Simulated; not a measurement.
System: CsNiCl$_{3}$ (parent space group No. 194, strained and rattled), 10 atoms in the cell.

```xyz
10
Lattice="0.0831 -0.0286 5.9073 7.2550 0.0848 0.1008 -3.5540 6.0660 -0.0805" Properties=species:S:1:pos:R:3 pbc="T T T"
Cs    3.7906    3.0713    3.8386
Cs    0.0351    5.2029    0.8399
Ni    0.1868    0.9739    5.1859
Ni    0.1834    1.1100    2.2612
Cl    3.7230    5.4121    0.8622
Cl    1.8031    0.1320    3.8632
Cl    5.7450    0.1386    3.7932
Cl    1.7528    1.9276    0.7980
Cl    0.0724    2.8933    3.7591
Cl    5.7048    2.2117    0.8572
```

Theory: PBE, plane waves, PAW datasets (generated soft set 1).

Cutoff 420 eV; k-mesh 2×2×2 Γ-centred; Fermi–Dirac smearing of 0.15 eV; starting moments Ni3 -2, Ni4 2 μB; no spin–orbit coupling.

As given, the pressure is 2.07 GPa.

```tsv
atom	Fx (eV/Å)	Fy (eV/Å)	Fz (eV/Å)	moment (μB)
Cs1	-0.023	0.052	-0.022	0.00
Cs2	0.259	-0.129	-0.028	0.00
Ni3	-0.642	0.489	0.383	-1.43
Ni4	-0.585	-0.183	0.166	1.43
Cl5	0.019	-0.467	-0.103	0.00
Cl6	0.335	-0.321	-0.557	-0.01
Cl7	0.055	0.057	0.160	-0.01
Cl8	0.238	0.516	-0.069	0.00
Cl9	0.241	0.255	-0.011	0.00
Cl10	0.103	-0.270	0.081	0.01
```
Site moments are counted near each atom and needn't add up to the net moment.

Q: The cell is scaled to 98 % of its volume at fixed fractional coordinates. What happens?

A: The pressure goes up by 0.867 GPa to 2.934 GPa, a clamped-ion bulk modulus of about 43 GPa at this volume, and the free energy changes by +8.1 meV/atom.

```json
{"atom": "Cs1", "Fx (eV/Å)": "-0.031", "Fy (eV/Å)": "0.056", "Fz (eV/Å)": "-0.025", "moment (μB)": "0.00"}
{"atom": "Cs2", "Fx (eV/Å)": "0.283", "Fy (eV/Å)": "-0.137", "Fz (eV/Å)": "-0.030", "moment (μB)": "0.00"}
{"atom": "Ni3", "Fx (eV/Å)": "-0.691", "Fy (eV/Å)": "0.522", "Fz (eV/Å)": "0.411", "moment (μB)": "-1.42"}
{"atom": "Ni4", "Fx (eV/Å)": "-0.611", "Fy (eV/Å)": "-0.197", "Fz (eV/Å)": "0.188", "moment (μB)": "1.42"}
{"atom": "Cl5", "Fx (eV/Å)": "0.007", "Fy (eV/Å)": "-0.632", "Fz (eV/Å)": "-0.102", "moment (μB)": "0.00"}
{"atom": "Cl6", "Fx (eV/Å)": "0.470", "Fy (eV/Å)": "-0.404", "Fz (eV/Å)": "-0.604", "moment (μB)": "0.00"}
{"atom": "Cl7", "Fx (eV/Å)": "-0.049", "Fy (eV/Å)": "0.000", "Fz (eV/Å)": "0.163", "moment (μB)": "-0.01"}
{"atom": "Cl8", "Fx (eV/Å)": "0.364", "Fy (eV/Å)": "0.613", "Fz (eV/Å)": "-0.090", "moment (μB)": "0.00"}
{"atom": "Cl9", "Fx (eV/Å)": "0.246", "Fy (eV/Å)": "0.409", "Fz (eV/Å)": "0.002", "moment (μB)": "0.00"}
{"atom": "Cl10", "Fx (eV/Å)": "0.013", "Fy (eV/Å)": "-0.230", "Fz (eV/Å)": "0.086", "moment (μB)": "0.01"}
```
Site moments are counted near each atom and needn't add up to the net moment.

The stress includes the program's correction for the finite plane-wave basis.

The k-mesh is coarse, so these values belong to this mesh and can lie far from the converged ones. One magnetic order was tried; another may lie lower.
